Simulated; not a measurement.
# Mg started in the widest void in wurtzite GaN, 97 atoms, charge +1

Theory: DFT, PBEsol, PAW, plane waves.

Command:

```sh
dft run in.yaml --threads 8 --pin off --max-ram 118750MiB --runs-dir r --events-out ev --progress --plain --backend cuda --devices 0,
```

The input less its lattice and atoms (starting moments on atoms near the defect: 1 μB in all):

```yaml
crystal:
  symmetry: { detect: false }
kpoints:
  mp_grid: { grid: [1, 1, 1], shift: [0.25, 0.25, 0.25] }
hamiltonian:
  xc: pbesol
total_charge: 1
magnetization:
  spin_polarized: true
scf:
  occupations: { method: fermi_dirac, width: 0.01 }
relax:
  f_tol: 0.03
  max_steps: 80
  escape_saddle: false
  adjacent_minimum: "off"
output:
  forces: true
  eigenvalues: true
  populations: true
  charged_corrections: { epsilon: 9.5 }
```

Start:

```
Ga N Mg
1.0
     9.54824    0.00000    0.00000
     0.00000   11.02535    0.00000
     0.00000    0.00000   10.37124
Ga N Mg
48 48 1
Cartesian
  1.5918 0.9537 2.6081
  1.5903 0.9597 7.7627
  9.5154 3.6864 2.5839
  0.0155 3.6611 7.7892
  4.7962 0.9010 2.5995
  4.7736 0.9454 7.7812
  3.1950 3.6904 2.5788
  3.1877 3.6933 7.7634
  1.6197 6.4499 2.5798
  1.5931 6.4342 7.7921
  0.0048 9.1733 2.6000
  9.5474 9.1947 7.7362
  7.9588 0.9404 2.5892
  7.9329 0.9301 7.7654
  6.3613 3.6617 2.6362
  6.3783 3.6647 7.7248
  4.7367 6.4539 2.5674
  4.7676 6.4247 7.7941
  3.1737 9.2112 2.5566
  3.1803 9.2095 7.7876
  7.9597 6.4300 2.5561
  7.9414 6.4407 7.7735
  6.3822 9.1845 2.5942
  6.3572 9.2453 7.7304
  9.5159 1.8301 5.1512
  0.0072 1.8537 0.0247
  3.2000 1.8376 5.1970
  3.1635 1.8403 0.0122
  1.6403 4.6435 5.2018
  1.6037 4.6014 0.0095
  0.0379 7.3606 5.2038
  9.5462 7.3527 10.3657
  6.3870 1.8176 5.1294
  6.3455 1.8636 10.3449
  4.7448 4.5556 5.1830
  4.7983 4.6047 0.0020
  3.2043 7.3525 5.1654
  3.1769 7.3447 10.3537
  1.6119 10.1287 5.1583
  1.5950 10.1110 10.3426
  7.9157 4.5769 5.1763
  7.9717 4.5755 10.3675
  6.3872 7.3595 5.1436
  6.3505 7.3208 10.3621
  4.7462 10.1234 5.2165
  4.7420 10.1139 10.3677
  7.9516 10.1119 5.1647
  7.9325 10.1001 0.0027
  9.5334 1.8252 1.9208
  9.5267 1.8448 7.1694
  3.2149 1.8560 1.9196
  3.1743 1.8195 7.1233
  1.5928 4.5895 1.9789
  1.6182 4.5805 7.1277
  9.5230 7.3116 1.9301
  9.5399 7.3632 7.1419
  6.3363 1.8642 1.9568
  6.3759 1.8506 7.1011
  4.7803 4.5654 1.9697
  4.7519 4.5780 7.1127
  3.2070 7.3168 1.9393
  3.1817 7.3269 7.1360
  1.6106 10.1055 1.9787
  1.5732 10.0843 7.1189
  7.9625 4.5906 1.9623
  7.9499 4.6266 7.1359
  6.3468 7.3023 1.9545
  6.3615 7.3363 7.1551
  4.7520 10.0669 1.9532
  4.7595 10.1026 7.1268
  7.9721 10.0521 1.9622
  7.9750 10.1103 7.1436
  1.5887 0.9091 4.4855
  1.6011 0.9287 9.7247
  9.5372 3.6930 4.5677
  0.0044 3.6792 9.7340
  4.7893 0.9533 4.5051
  4.7678 0.9077 9.7416
  3.2034 3.6956 4.5692
  3.1591 3.6652 9.7567
  1.5967 6.4209 4.5345
  1.5633 6.4219 9.7721
  0.0079 9.1697 4.5095
  0.0017 9.1867 9.7514
  7.9666 0.8918 4.5328
  7.9548 0.9236 9.7394
  6.3421 3.7038 4.5717
  6.3577 3.7051 9.6922
  4.7901 6.4679 4.6063
  4.7792 6.4187 9.7436
  3.1583 9.1928 4.5817
  3.1728 9.1836 9.7348
  7.9643 6.4489 4.5307
  7.9481 6.4272 9.7196
  6.3443 9.1893 4.5318
  6.3588 9.1792 9.7549
  6.3881 5.5456 6.1499
```

Steps:

```json
{"step": "start", "energy less the first (eV)": "0.000", "largest force component (eV/Å)": "6.421"}
{"step": "1", "energy less the first (eV)": "-3.555", "largest force component (eV/Å)": "2.313"}
{"step": "2", "energy less the first (eV)": "-4.246", "largest force component (eV/Å)": "0.367"}
{"step": "3", "energy less the first (eV)": "-4.298", "largest force component (eV/Å)": "0.143"}
{"step": "4", "energy less the first (eV)": "-4.300", "largest force component (eV/Å)": "0.014"}
```

End:

```
Ga N Mg
1.0
     9.54824    0.00000    0.00000
     0.00000   11.02535    0.00000
     0.00000    0.00000   10.37124
Ga N Mg
48 48 1
Direct
  0.16645 0.08178 0.24812
  0.16641 0.08391 0.74953
  0.00326 0.33122 0.24324
  0.99971 0.33303 0.74970
  0.49892 0.08401 0.24914
  0.49890 0.08198 0.75016
  0.32971 0.33126 0.24321
  0.33310 0.33301 0.74973
  0.16647 0.58322 0.25036
  0.16639 0.58398 0.75125
  0.99969 0.83379 0.24990
  0.00105 0.83510 0.75072
  0.83401 0.08399 0.24914
  0.83390 0.08198 0.75015
  0.66652 0.33320 0.24989
  0.66637 0.32362 0.75860
  0.49983 0.58363 0.25057
  0.49037 0.58858 0.75918
  0.33322 0.83378 0.24991
  0.33169 0.83510 0.75069
  0.83310 0.58362 0.25058
  0.84238 0.58860 0.75921
  0.66642 0.83818 0.24417
  0.66638 0.83403 0.75018
  0.00316 0.16250 0.49968
  0.00015 0.16598 0.99794
  0.33016 0.16247 0.49966
  0.33311 0.16597 0.99797
  0.16668 0.41782 0.50055
  0.16663 0.41748 0.99718
  0.99951 0.66680 0.50089
  0.00149 0.66806 0.00304
  0.66670 0.16712 0.50037
  0.66663 0.16469 0.00213
  0.48077 0.40616 0.48606
  0.49928 0.41636 0.00216
  0.33376 0.66681 0.50087
  0.33170 0.66805 0.00302
  0.16660 0.91389 0.49956
  0.16660 0.91701 0.99989
  0.85249 0.40620 0.48610
  0.83398 0.41635 0.00217
  0.66658 0.68815 0.48619
  0.66659 0.66790 0.00273
  0.49674 0.92119 0.50002
  0.49908 0.91699 0.99879
  0.83651 0.92119 0.50002
  0.83410 0.91700 0.99879
  0.00054 0.16537 0.18560
  0.99930 0.16720 0.68727
  0.33243 0.16540 0.18561
  0.33354 0.16720 0.68725
  0.16650 0.41803 0.18460
  0.16643 0.41721 0.68800
  0.99957 0.66659 0.19072
  0.00194 0.66840 0.68871
  0.66649 0.16698 0.18986
  0.66642 0.16383 0.68813
  0.49926 0.41648 0.19079
  0.50219 0.41811 0.68494
  0.33342 0.66658 0.19070
  0.33084 0.66840 0.68869
  0.16648 0.91556 0.18776
  0.16637 0.91776 0.68743
  0.83383 0.41648 0.19079
  0.83063 0.41813 0.68498
  0.66650 0.66815 0.19141
  0.66642 0.66478 0.68537
  0.49835 0.91800 0.18651
  0.49958 0.91579 0.68766
  0.83455 0.91797 0.18652
  0.83321 0.91579 0.68766
  0.16665 0.07903 0.43645
  0.16662 0.08321 0.93683
  0.01103 0.32681 0.43163
  0.99909 0.33376 0.93710
  0.49937 0.08647 0.43749
  0.50028 0.08347 0.93755
  0.32233 0.32677 0.43159
  0.33414 0.33375 0.93712
  0.16664 0.58324 0.43887
  0.16659 0.58436 0.93869
  0.99854 0.83243 0.43820
  0.00022 0.83330 0.93832
  0.83398 0.08647 0.43749
  0.83292 0.08348 0.93753
  0.66665 0.33757 0.44214
  0.66662 0.33275 0.94249
  0.50435 0.58130 0.44282
  0.49938 0.58386 0.94299
  0.33468 0.83245 0.43821
  0.33292 0.83328 0.93828
  0.82883 0.58136 0.44287
  0.83379 0.58385 0.94306
  0.66660 0.84732 0.43250
  0.66657 0.83296 0.93788
  0.66648 0.50106 0.59505
```

The calculation finished and met its thresholds.

Time: 16 s of wall time on one NVIDIA GB300 with 8 processor threads, on a host shared with other runs; peak host memory 2.4 GiB.

(1) How much energy did the relaxation gain, and which atom moved most?

The moment started at 1 μB and ended at 0.0 μB; no other spin state is shown. The program warned that the state may not be the lowest. The one k point has no symmetry partners, which can distort the end along one axis.

Results:

(1) 4.30 eV in 4 steps, from a start with small random displacements (neighbours that lie too close to an added atom are first pushed off); atom 41 (Ga) moved 0.28 Å, the median atom 0.04 Å (drift of the whole cell removed).
